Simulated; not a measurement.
# Ge3N4 under strain: Coordination and ⁷³Ge quadrupole coupling

Cell: a COD entry, relaxed with PBE at fixed cell and then changed (z stretched by 3 %, ions relaxed).

```
Ge N
1.0
     0.00000    4.15455    4.27919
     4.15455    0.00000    4.27919
     4.15455    4.15455    0.00000
Ge N
6 8
Direct
  0.12500 0.12500 0.12500
  0.62500 0.12500 0.12500
  0.12500 0.12500 0.62500
  0.12500 0.62500 0.12500
  0.50000 0.50000 0.50000
  0.75000 0.75000 0.75000
  0.88464 0.88464 0.88105
  0.90032 0.36895 0.36536
  0.88464 0.88464 0.34968
  0.36895 0.90032 0.36536
  0.34968 0.88105 0.88464
  0.36536 0.36536 0.36895
  0.88105 0.34968 0.88464
  0.36536 0.36536 0.90032
```

Atom numbers follow the list; atoms alike are taken as one site, whose name carries the number of the first.

The numbers come from a DFT calculation (PBE, plane waves and PAW, scalar-relativistic, 420 eV cutoff, Γ-centred 6×6×6 k-points, Fermi–Dirac smearing 0.02 eV).

Q(⁷³Ge) = -196.0 mb.

Question: Order the Ge environments from the weakest to the strongest quadrupole coupling.
A. Ge5: 4 N at 1.94 Å
B. Ge1: 6 N at 2.01–2.06 Å

Answer: A (4.34 MHz, η = 0.00), B (13.8 MHz, η = 0.11).

An axis of threefold or higher order runs through Ge5, so V_zz lies along it and η is zero. Like point charges on the first shell alone (each adding as 1/d³) would give the same order.

At this changed cell the PBE pressure is -5 GPa.

The run behind this (14 atoms in its input) took 5.2 s on 4 threads of AMD EPYC 9R45 (Zen 5), with a peak memory of 0.77 GiB. Command: `dft run input.yaml --threads 4 --pin off --max-ram 8192MiB --backend cpu --events-out ev --progress --plain --runs-dir out`. The host was shared with other jobs. The program was a development build.
